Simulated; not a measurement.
Level of theory: DFT PBE, scalar-relativistic, plane waves, PAW. All cells share a 420 eV cutoff and Γ-centred k meshes spaced at most about 0.3 Å⁻¹ (about 0.25 or finer for metals, 2π included). No spin polarisation.

Each guess is relaxed in cell and atoms at zero pressure, on a coarse mesh first where it starts far from rest and then on a converged one. The steps can't lower the symmetry of the start, but it can rise. Energies are static (0 K, no zero-point motion).

Two unrelaxed guesses for Ca3SiSe:

A.

```
CELL_PARAMETERS angstrom
5.76225 0.00000 0.00000
-2.88113 4.99026 0.00000
0.00000 0.00000 8.06596
ATOMIC_POSITIONS crystal
Ca 0.50000 0.00000 0.00000
Ca 0.00000 0.50000 0.00000
Ca 0.50000 0.50000 0.00000
Ca 0.50000 0.00000 0.50000
Ca 0.00000 0.50000 0.50000
Ca 0.50000 0.50000 0.50000
Si 0.00000 0.00000 0.77264
Si 0.00000 0.00000 0.22736
Se 0.00000 0.00000 0.50000
Se 0.00000 0.00000 0.00000
```

B.

```
CELL_PARAMETERS angstrom
4.71321 0.00000 0.00000
-2.35661 4.08176 0.00000
0.00000 0.00000 7.43746
ATOMIC_POSITIONS crystal
Ca 0.00000 0.00000 0.00449
Ca 0.33333 0.66667 0.36494
Ca 0.66667 0.33333 0.62586
Si 0.33333 0.66667 0.77965
Se 0.66667 0.33333 0.22507
```

Problem. Do they relax into the same structure? If not, which is lower?

Solution. No. B ends lower, by 1.19 eV/atom. A: P6/mmm at 23.2 Å³/atom → P6/mmm at 38.6 Å³/atom; B: P3m1 at 28.6 Å³/atom → P3m1 at 28.5 Å³/atom. Counting Se or Si atoms around Ca (for each partner element, those within 1.25 times its shortest distance or 1.15 times the sum of covalent radii, where it is the nearest in units of that sum or under 1.3; a plus sign parts groups by distance over the sum of covalent radii; a slash parts the counts of unlike sites), the end of A has Ca 2 and the end of B has Ca 4+1/5/6. End of A. Conventional cell: a = 6.779 Å, c = 4.845 Å. Ca has 4 Ca at 3.39 Å and 2 Se at 3.39 Å; Si is surrounded by 2 Se at 2.42 Å; Se is surrounded by 2 Si at 2.42 Å and 6 Ca at 3.39 Å. End of B. Conventional cell: a = 5.047 Å, c = 6.464 Å. Around Ca on its first site lie 3 Si at 3.12 Å, 3 Se at 3.38 Å, 3 Ca at 3.42 Å and 3 Ca at 3.70 Å; Si is surrounded by 7 Ca at 2.99–3.12 Å and 1 Ca at 3.41 Å; Se has 4 Ca at 2.96–2.97 Å and 4 Ca at 3.38–3.51 Å; 2 more sites not described.

Ends held by symmetry can be saddle points. A magnetic state wasn't ruled out in cells without spin, among them P6/mmm.
